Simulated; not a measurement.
# LaSi2 (ThSi2 type): how the settings move a single-point run

Aim: see which settings change the result for LaSi2 (ThSi2 type), by how much, and at what cost.

Program: an electronic-structure code. Level of theory: reference: DFT PBE, scalar-relativistic, plane waves, PAW. These are calculated values, not measurements.

3 further runs of the same task are left out: 3 that didn't finish.

### 1 Starting point

The structure is tetragonal, space group I4_1/amd (No. 141). Conventional cell: a = 4.331 Å, b = 4.331 Å, c = 13.911 Å, α = 90.00°, β = 90.00°, γ = 90.00°. La (site symmetry -4m2) is surrounded by 12 Si at 3.16 to 3.28 Å. Si (site symmetry 2mm) has 3 Si at 2.36 to 2.44 Å and 6 La at 3.16 to 3.28 Å as nearest neighbours.

As a file:

```cif
data_structure
_symmetry_space_group_name_H-M 'I4_1/amd:1'
_symmetry_Int_Tables_number 141
_cell_length_a 4.3313
_cell_length_b 4.3313
_cell_length_c 13.9107
_cell_angle_alpha 90.000
_cell_angle_beta 90.000
_cell_angle_gamma 90.000
_cell_volume 260.97
loop_
_atom_site_label
_atom_site_type_symbol
_atom_site_symmetry_multiplicity
_atom_site_Wyckoff_symbol
_atom_site_fract_x
_atom_site_fract_y
_atom_site_fract_z
_atom_site_occupancy
La1 La 4 a 0.00000 0.00000 0.00000 1
Si1 Si 8 e 0.00000 0.00000 0.41515 1
```

### 2 Baseline

input.yaml

```yaml
crystal:
  lattice:
    - [-2.1656487444, 2.1656487444, 6.9553352675]
    - [2.1656487444, -2.1656487444, 6.9553352675]
    - [2.1656487444, 2.1656487444, -6.9553352675]
  atoms:
    - { symbol: La, position: [0.0, 0.0, 0.0] }
    - { symbol: La, position: [0.75, 0.25, 0.5] }
    - { symbol: Si, position: [0.4151460367, 0.4151460367, 0.0] }
    - { symbol: Si, position: [0.1651460367, 0.6651460367, 0.5] }
    - { symbol: Si, position: [0.3348539633, 0.8348539633, 0.5] }
    - { symbol: Si, position: [0.5848539633, 0.5848539633, 0.0] }
basis:
  ecutwfc: 420
  ecutrho_ratio: 4
kpoints:
  mp_grid: { grid: [10, 10, 10] }
  band_path:
    path:
      - [[0.0, 0.0, 0.0], [0.0, 0.0, 0.5], [0.25, 0.25, 0.25], [0.0, 0.5, 0.0], [0.0, 0.0, 0.0], [0.5, 0.5, -0.5], [0.27423706, 0.72576294, -0.27423706]]
      - [[-0.27423706, 0.27423706, 0.27423706], [0.0, 0.0, 0.0]]
      - [[0.0, 0.0, 0.5], [-0.04847412, 0.04847412, 0.5]]
      - [[0.5, 0.5, -0.04847412], [0.5, 0.5, -0.5]]
    npoints: 14
hamiltonian:
  xc: pbe
scf:
  occupations: { method: gaussian, width: 0.05 }
  n_extra_bands: 21
output:
  forces: true
  stress: true
  eigenvalues: true
  populations: true
  hubbard: { sites: [{ species: La, l: f }] }
  dos: { projected: true, de: 0.02, nscf_kmesh: { grid: [15, 15, 15] } }
  bader: true
  write_density: true
  write_potential: true
  elf: true
  volumetric_format: npy
```

On the command line:

```console
dft run input.yaml --threads 4 --pin off --max-ram 8192MiB --backend cpu --events-out ev --progress --plain --runs-dir out
```

From the output:

```text
[...]
Basis set: ecut = 420 eV, 2535 PW (Γ), FFT grids on a1−a2, a2, a1+a3, exchange–correlation on 90×108×60 points (8 copies of the dense FFT grid, shifted against one another)
[...]
k-points: 102 of 1000
[...]
SCF iter   1: F=—  HF=-15047.419079 eV  |F-HF|=—  |Δ(HF+E_count)|=         —  Δρ=1.76e-3  dr2=2.51e-3  ethr=1.77e-3  ⟨swp⟩=5.9  Hψ=18957  notcnv=0  defer=175
preconditioner: auto → Kerker (q_TF=auto, 2.221 Å⁻¹)  [metal: Δε(μ)=0.026 eV  Ē_g=10.915 eV  σ=0.050 eV  W_gap=0.29  n_scr=24 (ndim 8)  ℏωp=19.0 eV  f_vac=0.000  D(μ)=2.96/eV (n_scr^D=20)]
SCF iter   2: F=—  HF=-15047.418844 eV  |F-HF|=—  |Δ(HF+E_count)|=   2.34e-4  Δρ=9.93e-4  dr2=7.21e-4  ethr=6.61e-6  ⟨swp⟩=2.0  Hψ=6498  notcnv=0  defer=421
[...]
SCF iter   5: F=—  HF=-15047.419252 eV  |F-HF|=—  |Δ(HF+E_count)|=   7.95e-7  Δρ=1.14e-5  dr2=1.24e-7  ethr=2.04e-8  ⟨swp⟩=3.0  Hψ=4504  notcnv=0  defer=421
SCF iter   6: F=-15047.419252 eV  HF=-15047.419252 eV  |F-HF|=3.24e-9  |Δ(HF+E_count)|=   9.27e-8  Δρ=2.98e-6  dr2=1.09e-8  ethr=2.63e-10  ⟨swp⟩=12.5  Hψ=26920  notcnv=0
[...]
SCF converged after 6 iterations
Free energy (F): -15047.419252 eV
[...]
E sigma→0 (E₀):  -15047.417424 eV
[...]
Fermi energy:    10.879573 eV
[...]
  P = ⅓ Tr σ = 0.0197 GPa (0.197 kbar)
[...]
```

Run time: 42 s. Hardware: 4 threads of Intel Xeon Platinum 8488C (Sapphire Rapids), shared host; peak memory 1.2 GiB.

### 3 Changed: mp_grid.grid [7, 7, 7], dispersion d3bjatm

input.yaml

```yaml
crystal:
  lattice:
    - [-2.1656487444, 2.1656487444, 6.9553352675]
    - [2.1656487444, -2.1656487444, 6.9553352675]
    - [2.1656487444, 2.1656487444, -6.9553352675]
  atoms:
    - { symbol: La, position: [0.0, 0.0, 0.0] }
    - { symbol: La, position: [0.75, 0.25, 0.5] }
    - { symbol: Si, position: [0.4151460367, 0.4151460367, 0.0] }
    - { symbol: Si, position: [0.1651460367, 0.6651460367, 0.5] }
    - { symbol: Si, position: [0.3348539633, 0.8348539633, 0.5] }
    - { symbol: Si, position: [0.5848539633, 0.5848539633, 0.0] }
basis:
  ecutwfc: 420
  ecutrho_ratio: 4
kpoints:
  mp_grid: { grid: [7, 7, 7] }
hamiltonian:
  xc: pbe
  dispersion: d3bjatm
scf:
  occupations: { method: gaussian, width: 0.05 }
output:
  forces: true
  stress: true
```

On the command line:

```console
dft run input.yaml --threads 4 --pin off --max-ram 8192MiB --backend cpu --events-out ev --progress --plain --runs-dir out
```

Standard output (excerpt; [...] marks lines left out):

```text
Warning: RAYON_NUM_THREADS=4 ignored (pool sized by the plan → 4); use --threads N
[...]
Pseudopotentials: kind: paw
Pseudopotential: La, paw, valence charge 11, recommended cutoff 420 eV (normal), La.paw
Pseudopotential: Si, paw, valence charge 4, recommended cutoff 420 eV (normal), Si.paw
Functional definition: PBE
[...]
Crystal: 6 atoms, lattice volume = 130.483 Å³
Basis set: ecut = 420 eV, 2535 PW (Γ), FFT grids on a1+a3, a2+a3, a3, exchange–correlation on 60×60×108 points (8 copies of the dense FFT grid, shifted against one another)
Bands: 25, of which v1, the nominal top of the filled ones, is band 19 counted from 1 (18 counted from 0)
Symmetry: 16 space group operations
Space group: I41/amd (ITA 141), of the structure as read, at distance tolerance 5.1e-5 Å
k-points: 40 of 343
[...]
SCF iter   1: F=—  HF=-15049.708253 eV  |F-HF|=—  |Δ(HF+E_count)|=         —  Δρ=1.71e-3  dr2=2.11e-3  ethr=1.77e-3  ⟨swp⟩=6.8  Hψ=5589  notcnv=0
[...]
SCF iter   6: F=-15049.707447 eV  HF=-15049.707447 eV  |F-HF|=2.14e-9  |Δ(HF+E_count)|=   9.10e-8  Δρ=2.21e-6  dr2=5.51e-9  ethr=3.43e-10  ⟨swp⟩=4.6  Hψ=3487  notcnv=0
[...]
SCF converged after 6 iterations
Free energy (F): -15049.707447 eV
[...]
E sigma→0 (E₀):  -15049.705193 eV
Entropy (-TS):   -0.004508 eV (-0.751 meV/atom)
Fermi energy:    10.873015 eV
[...]
--- Forces (eV/Å), atoms counted from 1 ---
  atom   1  La    -0.00000000     0.00000000     0.00000000
  atom   2  La    -0.00000000     0.00000000     0.00000000
  atom   3  Si     0.00000000     0.00000000    -0.00756878
  atom   4  Si    -0.00000000     0.00000000    -0.00756878
  atom   5  Si    -0.00000000     0.00000000     0.00756878
  atom   6  Si     0.00000000     0.00000000     0.00756878
[...]
--- Stress (GPa, compression-positive) ---
       -2.340004       0.000000       0.000000
        0.000000      -2.340004       0.000000
        0.000000      -0.000000      -2.736000
  P = ⅓ Tr σ = -2.4720 GPa (-24.720 kbar)
```

Run time: 1.9 s. Hardware: 4 threads of Intel Xeon Platinum 8488C (Sapphire Rapids), shared host; peak memory 0.56 GiB.

The energy moves by -381.4 meV/atom, nearly all of it the dispersion term itself (-383.4 meV/atom); that offset belongs to the model and is no gain or loss of stability; the pressure goes from 0.0 to -2.5 GPa.

### 4 Changing settings: xc revpbe, hubbard.sites [{species: La, l: f, u_eff: 5.0}], hubbard.double_counting amf

input.yaml

```yaml
crystal:
  lattice:
    - [-2.1656487444, 2.1656487444, 6.9553352675]
    - [2.1656487444, -2.1656487444, 6.9553352675]
    - [2.1656487444, 2.1656487444, -6.9553352675]
  atoms:
    - { symbol: La, position: [0.0, 0.0, 0.0] }
    - { symbol: La, position: [0.75, 0.25, 0.5] }
    - { symbol: Si, position: [0.4151460367, 0.4151460367, 0.0] }
    - { symbol: Si, position: [0.1651460367, 0.6651460367, 0.5] }
    - { symbol: Si, position: [0.3348539633, 0.8348539633, 0.5] }
    - { symbol: Si, position: [0.5848539633, 0.5848539633, 0.0] }
basis:
  ecutwfc: 420
  ecutrho_ratio: 4
kpoints:
  mp_grid: { grid: [10, 10, 10] }
hamiltonian:
  xc: revpbe
  hubbard: { sites: [{ species: La, l: f, u_eff: 5.0 }], double_counting: amf }
scf:
  occupations: { method: gaussian, width: 0.05 }
output:
  forces: true
  stress: true
```

On the command line:

```console
dft run input.yaml --threads 4 --pin off --max-ram 8192MiB --backend cpu --events-out ev --progress --plain --runs-dir out
```

Standard output (excerpt; [...] marks lines left out):

```text
Warning: RAYON_NUM_THREADS=4 ignored (pool sized by the plan → 4); use --threads N
[...]
La: projections on atomic orbitals take those of the free atom [Kr 4d10] 4f0 5s2 5p6 5d1 6s2, of charge +0.00 (hamiltonian.pseudopotentials.projection_atoms); the dataset's partial waves leave at most 1.9e-5 of an orbital's norm unspanned inside its sphere
Si: projections on atomic orbitals take those of the free atom [Ne] 3s2 3p2, of charge +0.00 (hamiltonian.pseudopotentials.projection_atoms); the dataset's partial waves leave at most 6.1e-8 of an orbital's norm unspanned inside its sphere
[...]
Pseudopotentials: kind: paw
Pseudopotential: La, paw, valence charge 11, recommended cutoff 420 eV (normal), La.paw
Pseudopotential: Si, paw, valence charge 4, recommended cutoff 420 eV (normal), Si.paw
Functional definition: revPBE
[...]
Crystal: 6 atoms, lattice volume = 130.483 Å³
[...]
SCF iter   7: F=-15069.947718 eV  HF=-15069.947718 eV  |F-HF|=2.98e-10  |Δ(HF+E_count)|=   7.47e-8  Δρ=3.05e-6  dr2=1.60e-8  ethr=2.63e-10  ⟨swp⟩=4.6  Hψ=8968  notcnv=0
[...]
SCF converged after 7 iterations
Free energy (F): -15069.947718 eV
[...]
E sigma→0 (E₀):  -15069.945916 eV
Entropy (-TS):   -0.003605 eV (-0.601 meV/atom)
Fermi energy:    10.950305 eV
[...]
DFT+U double counting: amf (around mean field; hamiltonian.hubbard.double_counting)
--- Forces (eV/Å), atoms counted from 1 ---
  atom   1  La    -0.00000000    -0.00000000     0.00000000
  atom   2  La    -0.00000000    -0.00000000     0.00000000
  atom   3  Si     0.00000000     0.00000000     0.00074645
  atom   4  Si    -0.00000000    -0.00000000     0.00074645
  atom   5  Si    -0.00000000    -0.00000000    -0.00074645
  atom   6  Si     0.00000000     0.00000000    -0.00074645
[...]
--- Stress (GPa, compression-positive) ---
        1.216333       0.000000       0.000000
        0.000000       1.216333      -0.000000
       -0.000000      -0.000000       1.202206
  P = ⅓ Tr σ = 1.2116 GPa (12.116 kbar)
Occupation matrices written to <dir>
```

Wall time 8 s (4 threads of Intel Xeon Platinum 8488C (Sapphire Rapids), shared host); peak memory 1 GiB.

A change of functional puts the total energy on another scale; the pressure goes from 0.0 to 1.2 GPa. The Hubbard U changed too.

### 5 Changing settings: dr2_threshold 1.0e-08

input.yaml

```yaml
crystal:
  lattice:
    - [-2.1656487444, 2.1656487444, 6.9553352675]
    - [2.1656487444, -2.1656487444, 6.9553352675]
    - [2.1656487444, 2.1656487444, -6.9553352675]
  atoms:
    - { symbol: La, position: [0.0, 0.0, 0.0] }
    - { symbol: La, position: [0.75, 0.25, 0.5] }
    - { symbol: Si, position: [0.4151460367, 0.4151460367, 0.0] }
    - { symbol: Si, position: [0.1651460367, 0.6651460367, 0.5] }
    - { symbol: Si, position: [0.3348539633, 0.8348539633, 0.5] }
    - { symbol: Si, position: [0.5848539633, 0.5848539633, 0.0] }
basis:
  ecutwfc: 420
  ecutrho_ratio: 4
kpoints:
  mp_grid: { grid: [10, 10, 10] }
hamiltonian:
  xc: pbe
scf:
  occupations: { method: gaussian, width: 0.05 }
  convergence: { dr2_threshold: 1.0e-08 }
output:
  forces: true
  stress: true
  write_density: true
  write_potential: true
  elf: true
  volumetric_format: npy
```

On the command line:

```console
dft run input.yaml --threads 4 --pin off --max-ram 8192MiB --backend cpu --events-out ev --progress --plain --runs-dir out
```

Standard output (excerpt; [...] marks lines left out):

```text
Warning: output.stress: scf.convergence.dr2_threshold = 1e-8 eV is looser than the 6e-10 eV advised for a printed stress (1e-10 eV for each atom of the cell: 6). What an SCF threshold leaves in a stress goes as its square root, and in the free energy as the threshold itself, and one [...]
Warning: RAYON_NUM_THREADS=4 ignored (pool sized by the plan → 4); use --threads N
[...]
Pseudopotentials: kind: paw
Pseudopotential: La, paw, valence charge 11, recommended cutoff 420 eV (normal), La.paw
Pseudopotential: Si, paw, valence charge 4, recommended cutoff 420 eV (normal), Si.paw
Functional definition: PBE
[...]
Crystal: 6 atoms, lattice volume = 130.483 Å³
Basis set: ecut = 420 eV, 2535 PW (Γ), FFT grids on a1−a2, a2, a1+a3, exchange–correlation on 90×108×60 points (8 copies of the dense FFT grid, shifted against one another)
Bands: 25, of which v1, the nominal top of the filled ones, is band 19 counted from 1 (18 counted from 0)
Symmetry: 16 space group operations
Space group: I41/amd (ITA 141), of the structure as read, at distance tolerance 5.1e-5 Å
k-points: 102 of 1000
[...]
SCF iter   1: F=—  HF=-15047.419991 eV  |F-HF|=—  |Δ(HF+E_count)|=         —  Δρ=1.75e-3  dr2=2.69e-3  ethr=1.77e-3  ⟨swp⟩=6.8  Hψ=14261  notcnv=0
[...]
SCF iter   6: F=-15047.419252 eV  HF=-15047.419252 eV  |F-HF|=1.39e-9  |Δ(HF+E_count)|=   7.89e-8  Δρ=2.01e-6  dr2=4.97e-9  ethr=2.63e-11  ⟨swp⟩=13.1  Hψ=20413  notcnv=0
[...]
SCF converged after 6 iterations
Free energy (F): -15047.419252 eV
[...]
E sigma→0 (E₀):  -15047.417424 eV
Entropy (-TS):   -0.003657 eV (-0.610 meV/atom)
Fermi energy:    10.879572 eV
[...]
--- Forces (eV/Å), atoms counted from 1 ---
  atom   1  La     0.00000000     0.00000000     0.00000000
  atom   2  La     0.00000000     0.00000000     0.00000000
  atom   3  Si    -0.00000000    -0.00000000    -0.00046409
  atom   4  Si     0.00000000    -0.00000000    -0.00046409
  atom   5  Si    -0.00000000     0.00000000     0.00046409
  atom   6  Si     0.00000000    -0.00000000     0.00046409
[...]
--- Stress (GPa, compression-positive) ---
        0.026815       0.000000       0.000000
        0.000000       0.026815       0.000000
       -0.000000      -0.000000       0.005448
  P = ⅓ Tr σ = 0.0197 GPa (0.197 kbar)
--- Band table (eV; the first three rows and the last of 102) ---
[... band rows left out ...]
[...]
```

Wall time 6.2 s (4 threads of Intel Xeon Platinum 8488C (Sapphire Rapids), shared host); peak memory 0.71 GiB.

Energy and cycle count are those of the reference, so the change (convergence setting) left the result and the number of cycles as they were.

### 6 Changed: ecutwfc 550 eV

input.yaml

```yaml
crystal:
  lattice:
    - [-2.1656487444, 2.1656487444, 6.9553352675]
    - [2.1656487444, -2.1656487444, 6.9553352675]
    - [2.1656487444, 2.1656487444, -6.9553352675]
  atoms:
    - { symbol: La, position: [0.0, 0.0, 0.0] }
    - { symbol: La, position: [0.75, 0.25, 0.5] }
    - { symbol: Si, position: [0.4151460367, 0.4151460367, 0.0] }
    - { symbol: Si, position: [0.1651460367, 0.6651460367, 0.5] }
    - { symbol: Si, position: [0.3348539633, 0.8348539633, 0.5] }
    - { symbol: Si, position: [0.5848539633, 0.5848539633, 0.0] }
basis:
  ecutwfc: "550 eV"
  ecutrho_ratio: 4
kpoints:
  mp_grid: { grid: [10, 10, 10] }
hamiltonian:
  xc: pbe
scf:
  occupations: { method: gaussian, width: 0.05 }
output:
  forces: true
  stress: true
```

On the command line:

```console
dft run input.yaml --threads 4 --pin off --max-ram 8192MiB --backend cpu --events-out ev --progress --plain --runs-dir out
```

Standard output (excerpt; [...] marks lines left out):

```text
Warning: RAYON_NUM_THREADS=4 ignored (pool sized by the plan → 4); use --threads N
[...]
Pseudopotentials: kind: paw
Pseudopotential: La, paw, valence charge 11, recommended cutoff 420 eV (normal), La.paw
Pseudopotential: Si, paw, valence charge 4, recommended cutoff 420 eV (normal), Si.paw
Functional definition: PBE
[...]
Crystal: 6 atoms, lattice volume = 130.483 Å³
Basis set: ecut = 550 eV, 3839 PW (Γ), FFT grids on a1+a3, a2+a3, a3, exchange–correlation on 72×72×120 points (8 copies of the dense FFT grid, shifted against one another)
Bands: 25, of which v1, the nominal top of the filled ones, is band 19 counted from 1 (18 counted from 0)
Symmetry: 16 space group operations
Space group: I41/amd (ITA 141), of the structure as read, at distance tolerance 5.1e-5 Å
k-points: 102 of 1000
[...]
SCF iter   1: F=—  HF=-15047.421394 eV  |F-HF|=—  |Δ(HF+E_count)|=         —  Δρ=1.76e-3  dr2=2.74e-3  ethr=1.77e-3  ⟨swp⟩=6.9  Hψ=14369  notcnv=0
[...]
SCF iter   6: F=-15047.420729 eV  HF=-15047.420729 eV  |F-HF|=1.53e-9  |Δ(HF+E_count)|=   8.71e-8  Δρ=2.07e-6  dr2=5.07e-9  ethr=3.43e-10  ⟨swp⟩=4.6  Hψ=8881  notcnv=0
[...]
SCF converged after 6 iterations
Free energy (F): -15047.420729 eV
[...]
E sigma→0 (E₀):  -15047.418901 eV
Entropy (-TS):   -0.003657 eV (-0.610 meV/atom)
Fermi energy:    10.879509 eV
[...]
--- Forces (eV/Å), atoms counted from 1 ---
  atom   1  La     0.00000000     0.00000000     0.00000000
  atom   2  La     0.00000000     0.00000000     0.00000000
  atom   3  Si    -0.00000000     0.00000000    -0.00044002
  atom   4  Si     0.00000000     0.00000000    -0.00044002
  atom   5  Si     0.00000000    -0.00000000     0.00044002
  atom   6  Si    -0.00000000     0.00000000     0.00044002
[...]
--- Stress (GPa, compression-positive) ---
        0.025295       0.000000       0.000000
        0.000000       0.025295       0.000000
       -0.000000      -0.000000       0.003399
  P = ⅓ Tr σ = 0.0180 GPa (0.180 kbar)
```

Run time: 6.8 s. Hardware: 4 threads of Intel Xeon Platinum 8488C (Sapphire Rapids), shared host; peak memory 0.82 GiB.

Changing the cutoff leaves the energy as it was (-0.2 meV/atom).

### 7 Comparison

| run | ending | energy change | pressure (GPa) | gap (eV) | force (eV/Å) | cycles | time |
| --- | --- | --- | --- | --- | --- | --- | --- |
| reference | converged | 0 | 0.0 | 0.00 | 0.00 | 6 | 42 s |
| 1: mp_grid.grid [7, 7, 7], dispersion d3bjatm | converged | -381.4 meV/atom (offset of the dispersion model) | -2.5 | 0.00 | 0.01 | 6 | 1.9 s |
| 2: xc revpbe, hubbard.sites [{species: La, l: f, u_eff: 5.0}], hubbard.double_counting amf | converged | not comparable | 1.2 | 0.00 | 0.00 | 7 | 8 s |
| 3: dr2_threshold 1.0e-08 | converged | 0.0 meV/atom | 0.0 | 0.00 | 0.00 | 6 | 6.2 s |
| 4: ecutwfc 550 eV | converged | -0.2 meV/atom | 0.0 | 0.00 | 0.00 | 6 | 6.8 s |

Times don't compare one to one where runs were asked for different outputs or read a saved state (see the inputs); cycles may leave out searches for a lower state.

Residual by cycle in the longest SCF loop of each run; runs are numbered as in the table. The quantity is the density residual dr2, in eV.

| cycle | reference | run 1 | run 2 | run 3 | run 4 |
| --- | --- | --- | --- | --- | --- |
| 1 | 0.00251 | 0.00211 | 0.596 | 0.00269 | 0.00274 |
| 2 | 7.2e-4 | 6.4e-4 | 0.21 | 7.1e-4 | 7.2e-4 |
| 3 | 6.1e-5 | 5.8e-5 | 0.00297 | 7.4e-5 | 8.1e-5 |
| 4 | 7.8e-6 | 7.4e-6 | 2.6e-4 | 8.3e-6 | 1.0e-5 |
| 5 | 1.2e-7 | 3.2e-7 | 9.0e-6 | 2.2e-7 | 2.5e-7 |
| 6 | 1.1e-8 | 5.5e-9 | 3.9e-7 | 5.0e-9 | 5.1e-9 |
| 7 | - | - | 1.6e-8 | - | - |

**Reading.** Of the converged runs whose energies compare with the reference's, «ecutwfc 550 eV» moves the energy most (-0.2 meV/atom). A changed U is a change of model: its shifts are not errors of convergence.
